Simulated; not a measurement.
**Single point on Os**

This is elemental Os in the fcc lattice (four-atom cell), strained and with atoms displaced, expanded.

Computed with DFT, PBE, all-electron full-potential LAPW, scalar-relativistic, point nucleus. Occupations are Fermi–Dirac at 0.15 eV on a coarse k-mesh, 2×2×2 (shift 0.5, 0.5, 0.5 mesh steps); the results hold for that mesh. In metals such a mesh can move stress, forces and moments by their own size. Spin-restricted. Labels count atoms in the order given.

Extended XYZ with forces in eV/Å (energy in eV, pressure in GPa):

```xyz
4
Lattice="4.0365 -0.0304 0.1101 -0.0304 4.1828 0.0104 0.1101 0.0104 4.4155" Properties=species:S:1:pos:R:3:forces:R:3 pbc="T T T" free_energy=-1878036.2822 pressure=-48.93
Os    3.4628    2.4890    3.3239    0.4665    0.4300    0.0515
Os    3.5308    4.6168    5.3739   -0.5472    0.1143   -0.8950
Os    5.6315    2.5309    5.3475    0.1161   -0.2469   -0.1410
Os    5.7350    4.6227    3.3315   -0.0354   -0.2975    0.9845
```

Stress (GPa; xx, yy, zz, yz, xz, xy; compression positive): -41.50, -48.17, -57.13, -1.17, -5.25, 3.58.

The same functional by all-electron full-potential LAPW, scalar-relativistic valence, Dirac core shells, point nucleus gives -48.85 GPa and force components within 0.003 eV/Å of those above. Absolute energies of the two aren't comparable.
